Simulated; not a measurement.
**Photoemission of Si(111) with CH3**

Wanted: the XPS lines and the band structure of Si(111) with CH3.

Main program and level: unnamed code; DFT, PBE, plane-wave PAW, scalar-relativistic; PAW set soft_1.

Most raw output is cut from this account.

## Step 1: Set-up

The cell holds 44 atoms: 16 H, 4 C and 24 Si. Its edges and angles: a = 7.679 Å, b = 7.679 Å, c = 24.694 Å, α = 90.0°, β = 90.0°, γ = 60.0°. It derives from Si. How the cell was made: terminated face; group: CH3; share of top atoms: 1; rest: H; oxygen in back bonds: 0; lower face: H. Regions: ad, 16 atoms (4 C and 12 H); L1, 4 atoms (4 Si); L2, 4 atoms (4 Si); L3, 4 atoms (4 Si); mid, 4 atoms (4 Si); rest, 12 atoms (8 Si and 4 H). Vacuum lies along c.

## Step 2: Relaxing the atoms

Levels and vacuum steps follow bond lengths, so the atoms are relaxed first. 12 atoms are held to stand for the bulk. A dipole correction cancels the field between unlike faces.

Contents of input.yaml:

```yaml
crystal:
  lattice:
    - [7.6791796437, 0.0, 0.0]
    - [3.8395898218, 6.6503646517, 0.0]
    - [0.0, 0.0, 24.6937769138]
  atoms:
    - { symbol: H, position: [0.134128911, 0.0, 0.71652777] }
    - { symbol: H, position: [0.866673032, 0.133827248, 0.71652777] }
    - { symbol: H, position: [0.00050028, 0.866172752, 0.71652777] }
    - { symbol: H, position: [0.634128911, 0.0, 0.71652777] }
    - { symbol: H, position: [0.366673032, 0.133827248, 0.71652777] }
    - { symbol: H, position: [0.50050028, 0.866172752, 0.71652777] }
    - { symbol: H, position: [0.134128911, 0.5, 0.71652777] }
    - { symbol: H, position: [0.866673032, 0.633827248, 0.71652777] }
[... 32 atom lines left out ...]
    - { symbol: H, position: [0.0, 0.0, 0.28347223] }
    - { symbol: H, position: [0.5, 0.0, 0.28347223] }
    - { symbol: H, position: [0.0, 0.5, 0.28347223] }
    - { symbol: H, position: [0.5, 0.5, 0.28347223] }
kpoints:
  mp_grid: { grid: [3, 3, 1] }
scf:
  occupations: { method: fermi_dirac, width: 0.02 }
  n_extra_bands: 30
hamiltonian:
  xc: pbe
  pseudopotentials: { kind: paw, paw: { folder: soft_1 } }
output:
  forces: true
  write_potential: true
  volumetric_format: []
efield:
  axis: 3
  dipole_correction: true
relax:
  f_tol: 0.03
  max_steps: 70
  constraints: [{ sites: [32, 33, 34, 35, 36, 37, 38, 39, 40, 41, 42, 43] }]
```

The run is started by

```bash
$ dft run input.yaml --threads 4 --pin off --max-ram 11264MiB --backend cpu --events-out ev --progress --plain --runs-dir out
```

It took 70 s on 4 threads of Arm Neoverse V2, shared host; peak memory 2.5 GiB.

Relaxation path:

```
step  energy less that of the first step (eV)  largest force component (eV/Å)
   1                                   0.0000                          1.7231
   2                                  -0.3966                          0.9207
   3                                  -0.4919                          0.2929
   4                                  -0.4992                          0.0869
   5                                  -0.5002                          0.0022
```

The run keeps the 4 symmetry operations that it works with, so distortions that break them were not tested.

The atoms that moved most (Å):

```
atom      dx      dy     dz  length
 H11  -0.118  -0.082  0.182   0.232
  H2  -0.118  -0.082  0.182   0.232
  H5  -0.118  -0.082  0.182   0.232
  H8  -0.118  -0.082  0.182   0.232
  H1  -0.015   0.140  0.182   0.230
  H4  -0.015   0.140  0.182   0.230
  H7  -0.015   0.140  0.182   0.230
 H10  -0.015   0.140  0.182   0.230
```

Numbers from this step:

- free energy: -16519.5488 eV
- Fermi energy: 0.7881 eV
- symmetry operations: 4
- gap on the k-mesh: 1.083 eV
- ionisation potential, upper face: 3.833 eV
- upper vacuum level less the lowest empty level (Kohn–Sham affinity): 2.750 eV
- ionisation potential, lower face: 4.647 eV

The relaxation ends 11 meV an atom lower, with a largest force component of 0.0022 eV/Å on the free atoms.

## Step 3: Layer-resolved bands, DOS and potential

This is the main run. States are solved along the surface zone's path and weighed by where they lie along the normal, since photoemission sees the top layers. The cell holds 4 small cells, so the bands are unfolded.

Contents of input.yaml:

```yaml
crystal:
  lattice:
    - [7.6791796437, 0.0, 0.0]
    - [3.8395898218, 6.6503646517, 0.0]
    - [0.0, 0.0, 24.6937769138]
  atoms:
    - { symbol: H, position: [0.1215760261, 0.0211222389, 0.7238798225] }
    - { symbol: H, position: [0.8574284093, 0.1215231347, 0.7238906348] }
    - { symbol: H, position: [0.0211772082, 0.8573739198, 0.7238891824] }
    - { symbol: H, position: [0.6215760261, 0.0211222389, 0.7238798225] }
    - { symbol: H, position: [0.3574284093, 0.1215231347, 0.7238906348] }
    - { symbol: H, position: [0.5211772082, 0.8573739198, 0.7238891824] }
    - { symbol: H, position: [0.1215760261, 0.5211222389, 0.7238798225] }
    - { symbol: H, position: [0.8574284093, 0.6215231347, 0.7238906348] }
[... 32 atom lines left out ...]
    - { symbol: H, position: [0.0, 0.0, 0.28347223] }
    - { symbol: H, position: [0.5, 0.0, 0.28347223] }
    - { symbol: H, position: [0.0, 0.5, 0.28347223] }
    - { symbol: H, position: [0.5, 0.5, 0.28347223] }
kpoints:
  mp_grid: { grid: [3, 3, 1] }
scf:
  occupations: { method: fermi_dirac, width: 0.02 }
  n_extra_bands: 37
hamiltonian:
  xc: pbe
  pseudopotentials: { kind: paw, paw: { folder: soft_1 } }
output:
  forces: true
  write_potential: true
  volumetric_format: []
  dos:
    projected:
      site_lists:
        adsorbate: [12, 0, 1, 2, 13, 3, 4, 5, 14, 6, 7, 8, 15, 9, 10, 11]
        layer_1: [16, 17, 18, 19]
        layer_2: [20, 21, 22, 23]
        layer_3: [24, 25, 26, 27]
        middle: [28, 29, 30, 31]
        other_layers: [32, 33, 34, 35, 36, 37, 38, 39, 40, 41, 42, 43]
    de: 0.05
    e_range: [-30, 12]
    method: { smearing: { sigma: 0.12, scheme: gaussian } }
  eigenstates:
    kpoints:
      - [0.33333333, -0.33333333, 0.0]
      - [0.25, -0.375, 0.0]
      - [0.16666667, -0.41666667, 0.0]
      - [0.08333333, -0.45833333, 0.0]
      - [0.0, 0.5, 0.0]
      - [-0.08333333, 0.45833333, 0.0]
      # [... 29 more points ...]
      - [0.25, 0.5, 0.0]
      - [0.29166667, -0.41666667, 0.0]
    e_range: [-8.0, 6.0]
    unfold:
      supercell_matrix: [[2, 0, 0], [0, 2, 0], [0, 0, 1]]
      layers:
        axis: 3
        edges: [0.121488, 0.387674, 0.393886, 0.613477, 0.614095, 0.885871]
efield:
  axis: 3
  dipole_correction: true
```

The job ended after 4.6 min (4 threads; peak memory 4.9 GiB; 18 min of CPU time).

This step gave:

* Fermi energy: 0.7911 eV
* zero of energy: valence-band maximum
* share of occupied states in no projected shell: 0.0102 of the occupied states in the window

A(k,E), total over k along the path and E. Zero: valence-band maximum.

Ten even steps from '0' (0.07 eV⁻¹) to '9' (6.27 eV⁻¹), each cell a mean:
```
543567864553334684454322102445
001257776568788755322333433310
001222456789998533322222234200
332123345665455543221000134433
333322112234444432234322331233
000000000001321012222344431000
000000000000000000122222100000
000000000000000000000000000000
000000000013432100000000000000
000000001245664321000000000000
000000124466556533222111000000
000122244553224554444333321000
322113433410001232223344333233
223455433100000132222222343322
233432232111111113321222234432
555434322111111122232222233455
332211210000000001212222222333
000012101111111110121000000000
000222344555555544433211110000
223333222110000122123332222222
344333322222122222332233334443
332321000000000000013333333233
```
Columns: k along the path (Å⁻¹) from 0 to 2.58; rows upwards: E (eV) from -7.16 to 4.64.

A(k,E), top over k along the path and E. Zero: valence-band maximum.

Values in eV⁻¹, 12 rows by 16 columns, each cell a mean:
```
0.49 0.57 1.05 1.30 0.85 0.71 0.60 0.68 0.89 0.80 0.82 0.58 0.45 0.36 0.55 0.51
0.15 0.22 0.31 0.60 0.93 1.18 1.37 1.28 0.95 0.63 0.38 0.27 0.28 0.43 0.44 0.16
0.31 0.27 0.26 0.26 0.37 0.55 0.53 0.56 0.48 0.39 0.41 0.40 0.36 0.41 0.22 0.31
0.02 0.03 0.03 0.03 0.04 0.07 0.16 0.11 0.07 0.13 0.20 0.26 0.31 0.13 0.04 0.03
0.02 0.02 0.02 0.03 0.05 0.16 0.39 0.29 0.12 0.05 0.04 0.04 0.04 0.03 0.02 0.02
0.02 0.03 0.06 0.15 0.37 0.61 0.58 0.63 0.50 0.34 0.22 0.16 0.11 0.05 0.03 0.02
0.19 0.20 0.25 0.45 0.47 0.37 0.19 0.24 0.44 0.39 0.42 0.44 0.46 0.39 0.23 0.19
0.45 0.52 0.62 0.45 0.36 0.11 0.09 0.09 0.20 0.41 0.30 0.28 0.27 0.41 0.49 0.45
0.70 0.65 0.48 0.40 0.30 0.31 0.32 0.32 0.31 0.34 0.46 0.51 0.56 0.56 0.65 0.70
0.16 0.15 0.27 0.37 0.54 0.89 1.26 1.12 0.74 0.48 0.40 0.22 0.18 0.15 0.13 0.16
0.73 0.92 1.16 1.45 1.61 1.32 0.96 1.09 1.46 1.53 1.19 1.19 1.14 1.11 0.90 0.74
1.26 1.21 1.00 0.62 0.24 0.19 0.18 0.18 0.20 0.40 0.87 0.90 0.79 0.87 1.11 1.25
```
Columns: k along the path (Å⁻¹) from 0 to 2.58; rows upwards: E (eV) from -7.16 to 4.64.

A(k,E), middle over k along the path and E. Zero: valence-band maximum.

Ten even steps from '_' (0.04 eV⁻¹) to '@' (2.84 eV⁻¹), each cell a mean:
```
==----**####%%**----==::....--++##----====--::::..__::--====
____..::++%%####**==++##**######++++--::::------==------..__
____::--::::==++**##%%@@@@@@%%++----==--::::::::--==++::____
====--::--====++**####**++++++++==--::--..........--**++++==
++++++==--::::::::::==++====++==--::----++==------==::::==++
______________________::----..__::----::::--==++++==::..____
____________________________________..::--------::__________
____________________________________________________________
____________________..--++==::..____________________________
________________..--==++++++++--::::..______________________
__________....--==++######%%##**--------::::....____________
____..::::::::++++****==::--++****++++====------==::..______
====--....--++==--==::______..--------================--====
----==++****==--==::__________..--::--------============----
::----==--::::--::..__________....--::..::::------====----::
========----::::::..............::::::::::......::::--======
------::....::..__________________..::................------
..______..::..______________________..::__________________..
______..::..............................::..________________
....::::....__________________________..::::::..............
::::::......::::::::::::..::::::::::::::....::----------::::
--::..::::..____________________________::::::::::::::::::--
```
Columns: k along the path (Å⁻¹) from 0 to 2.58; rows upwards: E (eV) from -7.16 to 4.64.

A(k,E), bottom over k along the path and E. Zero: valence-band maximum.

Ten even steps from '0' (0.02 eV⁻¹) to '9' (1.95 eV⁻¹), each cell a mean:
```
543456765652224784443211102445
001245555479999743212233333310
001111355667876422221111234100
221112234554334432121000133222
222211111123443333223322321122
000000000001110011222344321000
000000000000000000011111100000
000000000000000000000000000000
000000000012331000000000000000
000000000246765321000000000000
000000123455345543221110000000
000111244442113433444322210000
111012432310000222122333322111
112245323100000032111111232211
223442242000000013311111124322
666434411111111111332222223566
433321100000000000113333333334
000001000000000000010000000000
000011221112221112211000000000
000121000000000000012100000000
222111222222222222221222222222
111111000000000000001211111111
```
Columns: k along the path (Å⁻¹) from 0 to 2.58; rows upwards: E (eV) from -7.16 to 4.64.

Peaks of A(k,E) at the labelled points: for each region the eleven nearest the zero at most, each over 6 % of that point's highest, less those above the energy where the solved bands run out; weight and spread sum the levels within three half widths or 0.3 eV, so near peaks share levels. Peaks of the spectral function, the first 40 of 119 rows:

```
point  weight on  E (eV)  A (1/eV)  weight near the peak  rms spread of levels (eV)
    K      total   -6.62     4.672                     3                      0.119
    K      total   -5.86     2.405                     1                          0
    K      total   -4.38     2.639                     2                      0.222
    K      total   -3.78     4.286                     3                      0.137
    K      total   -3.04     2.596                     1                          0
    K      total   -2.26     4.249                     2                       0.03
    K      total    2.58     4.823                     3                      0.115
    K      total     4.6     5.948                     3                      0.042
    K        top   -6.64     2.358                 1.465                      0.112
    K        top   -5.86       1.7                 0.747                          0
    K        top   -4.36     0.297                  0.11                      0.194
    K        top   -3.74     1.265                  0.74                      0.095
    K        top   -3.04     0.793                 0.321                          0
    K        top   -2.24      0.73                  0.33                      0.026
    K        top     2.6      0.78                  0.47                      0.115
    K        top     4.6      1.56                 0.785                      0.042
    K     middle   -6.82     1.445                 1.047                       0.13
    K     middle   -6.62     1.397                 1.047                       0.13
    K     middle   -5.86     0.624                 0.245                          0
    K     middle   -4.38     1.665                  0.87                      0.172
    K     middle   -3.78     1.664                 0.933                       0.11
    K     middle   -3.02     1.176                 0.454                          0
    K     middle   -2.26     2.718                 1.299                       0.03
    K     middle    2.58     2.782                 1.823                      0.119
    K     middle    4.58     2.275                 1.152                      0.044
    K     bottom    -6.6     0.928                 0.464                      0.046
    K     bottom   -4.36      0.65                 0.967                      0.179
    K     bottom   -3.94      1.89                 1.454                      0.245
    K     bottom   -3.62     1.333                 1.257                       0.16
    K     bottom   -3.04     0.602                 0.215                          0
    K     bottom   -2.28     0.783                 0.355                      0.026
    K     bottom     2.6     1.168                 0.651                      0.099
    K     bottom     4.6     2.006                 1.005                      0.041
    Γ      total   -3.46     2.227                     1                          0
    Γ      total   -1.32     2.763                     1                          0
    Γ      total   -0.86     5.072                     4                      0.221
    Γ      total   -0.42      5.27                     6                      0.355
    Γ      total       0     4.947                     4                      0.214
    Γ      total    1.76     2.893                     2                       0.15
    Γ      total    2.04     3.127                     3                      0.277
```

The DOS has structure finer than the step of the table below, so its rows give means over 1 eV, whole bins alone (the curve runs from -15.6 to 4.41 eV). Peaks (eV: height): total -5.6: 28.4, -2.3: 27.1, 3.4: 28.3, 4.2: 50.0; Si 3p -2.9: 20.8, -2.3: 24.5, -1.7: 24.2, 4.2: 23.3; Si 3s -9.6: 12.4, -8.9: 11.8, -8.2: 8.27, -6.4: 7.74; C 2p -6.9: 4.76, -6.3: 5.03, -5.6: 12.8, -3.6: 3.61; H 1s -13.2: 5.85, -6.3: 3.80, -5.6: 7.80, -4.0: 2.85.

DOS against E, zero at the valence-band maximum; means over each step; values in states/eV/cell:

```
E (eV)  total    Si 3p  Si 3s     C 2p     H 1s     C 2s
   -15      0        0      0        0        0        0
   -14   1.59   0.0911  0.141  0.00358    0.571    0.755
   -13   6.41    0.371  0.415   0.0149     2.28     3.23
   -12  0.139  0.00843  0.125   6.9e-4  0.00267   6.8e-4
   -11   3.42    0.625   2.64   0.0282   0.0782   0.0208
   -10   7.53     1.80   5.26    0.124    0.226   0.0534
    -9   8.77     2.32   5.88    0.179    0.291   0.0404
    -8   4.48     1.27   2.67    0.192    0.308   0.0179
    -7   11.6     3.56   3.85     2.39     1.66   0.0179
    -6   17.7     4.34   3.68     5.62     3.80   0.0307
    -5   7.61     1.85   1.24     2.72     1.72  0.00140
    -4   13.8     9.43   1.11     1.59     1.43   0.0335
    -3   16.2     13.3  0.820     1.10    0.796   0.0454
    -2   18.6     16.9  0.697    0.361    0.395   0.0286
    -1   8.30     7.62  0.104    0.178    0.244   0.0337
     0   1.89     1.83      0  0.00364   0.0123   1.4e-5
     1   2.03     1.15  0.524   0.0122   0.0269   0.0115
     2   11.5     6.25   2.86    0.164    0.300    0.149
     3   20.8     11.5   3.24    0.288    0.885    0.442
```

Sums over each group's atoms; a table of it gives point samples, which can step over narrow peaks. DOS of the group against E, zero at the valence-band maximum; 7 of 14 lines; values in states/eV:

```
E (eV)  other layers: Si 3p  adsorbate: C 2p  layer 2: Si 3p  middle: Si 3p  layer 3: Si 3p  layer 1: Si 3p  other layers: Si 3s
   -15                    0                0               0              0               0               0                    0
   -14                    0           6.9e-5         0.00111         5.5e-5          1.7e-4         0.00523                    0
   -13                    0           0.0117          0.0673         2.3e-4         0.00124           0.317                    0
   -12                    0                0               0              0               0               0               3.3e-5
   -11               0.0709           0.0109          0.0260         0.0512          0.0472          0.0360                0.447
   -10                0.378           0.0921           0.159          0.179           0.151           0.212                 1.41
    -9                 1.22            0.334           0.556          0.581           0.480           0.785                 3.54
    -8                0.692            0.191           0.306          0.116           0.317           0.143                 1.46
    -7                0.504             2.92           0.673          0.579           0.182           0.833                0.792
    -6                0.615             3.64           0.273          0.660           0.702           0.502                0.513
    -5                0.554             1.58           0.163          0.666           0.741           0.438                0.240
    -4                 7.63            0.912            1.39          0.862           0.812            1.35                0.216
    -3                 5.36            0.894            2.90           2.39            2.45            2.33                0.218
    -2                 4.53            0.238            2.70           2.36            2.52            1.98                0.211
    -1                 3.35            0.109            1.95           1.32            1.31            1.61               0.0193
     0                0.321          0.00207           0.180          0.240           0.220           0.264                    0
     1                0.319           0.0111           0.173          0.386           0.359           0.234                0.160
     2                 2.72            0.232            1.36           1.67            1.63            1.46                 1.24
     3                 3.06            0.216            1.63           2.33            2.41            1.76                 1.04
     4                 3.03            0.310            1.72           2.21            1.80            1.40                0.721
```

This run's widths, added to any smearing of the DOS itself: Gaussian 0.6 eV, Lorentzian 0.05 eV plus 0.08 an eV of depth. Intensity against binding energy, zero at the valence-band maximum; values in % of the maximum within 13 eV:

```
binding energy (eV)  21.2 eV  40.8 eV  250 eV  1486.7 eV  5414.7 eV
                 -1    0.599    0.700    1.93       1.30      0.961
                  0     1.48     1.83    12.4       5.23       2.14
                  1     6.77     8.14    53.9       22.2       8.36
                  2     12.9     15.3    98.4       45.9       21.7
                  3     23.4     26.2    90.2       44.3       23.7
                  4     28.4     29.7    65.9       38.9       25.8
                  5     52.8     53.3    48.7       38.0       33.4
                  6     85.3     85.3    77.3       68.4       63.2
                  7     43.5     45.0    65.8       71.4       67.8
                  8     11.7     13.8    47.9       65.9       64.9
                  9     8.05     11.4    65.9       98.2       98.0
                 10     5.18     8.47    52.8       80.0       80.2
                 11     2.37     5.87    31.6       45.1       44.9
                 12        -     8.27    26.0       21.6       18.3
                 13        -     28.4    74.7       37.4       22.6
                 14        -     17.3    45.2       22.6       13.7
                 15        -     4.47    11.8       6.64       4.44
```

(Continued in part 2 of 2.)

[Logs are printed without paths, hosts, clocks, repeated set-up lines and the standing remarks that a program may print on its own settings, such as how far it seeks lower states.]

[Hosts, paths, dates, database ids (printed as entryN), source tags and the programs' standing remarks are cut or masked in the printed files.]

[Maps of the electrostatic potential energy from the program leave out the sawtooth potential of an applied field or a dipole correction, so their vacuum need not be flat; work functions include it.]
